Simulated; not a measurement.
## SiRu, one cell by several methods

```xyz
2
Lattice="0.0000 2.6574 2.6574 2.6574 0.0000 2.6574 2.6574 2.6574 0.0000" Properties=species:S:1:pos:R:3 pbc="T T T"
Ru    0.0000    0.0000    0.0000
Si    1.3287    1.3287    1.3287
```

Atom numbers follow the list: Ru1, Si2.

Conventional cell: a = 5.315 Å, b = 5.315 Å, c = 5.315 Å, α = 90.00°, β = 90.00°, γ = 90.00°. Ru (atom 1) is surrounded by 4 Si at 2.30 Å. Around Si (atom 2) lie 4 Ru at 2.30 Å.

The structure comes from a relaxation in the same program, started in the zincblende type, and has space group F-43m. Whether it is a known phase or the ground state wasn't checked.

Methods: DFT, LDA, PAW with the program's default frozen-core files, scalar-relativistic; DFT, LDA, all-electron LAPW, scalar-relativistic.

For PAW: a Γ-centred 11×11×11 k mesh, Fermi–Dirac smearing of 0.08 eV, cutoff 420 eV, no spin polarisation; the PAW files were made with PBE, and the program remakes their frozen cores for this functional. LAPW targets a basis error of 1 meV/atom. The runs share mesh, smearing and spin set-up. Plane-wave (PAW) pressures include the program's estimate of the Pulay term.

Stress and pressure are positive in compression.

Levels count from the top of the valence band.

```csv
quantity,PAW,LAPW
pressure (GPa),-6.81,-6.78
band gap (eV),0.260,0.263
highest filled level at Γ (eV),-0.774,-0.773
lowest empty level at Γ (eV),7.301,7.298
highest filled level at L (eV),-0.423,-0.421
lowest empty level at L (eV),0.271,0.274
highest filled level at K (eV),-0.530,-0.528
lowest empty level at K (eV),0.674,0.677
```

PAW's pressure differs from the LAPW value by -0.04 GPa.

Of two timed runs behind this (inputs of 2 atoms), the shorter took 5.1 s of wall time and the longer 25 s, on one thread (processor not recorded). The program was a development build.
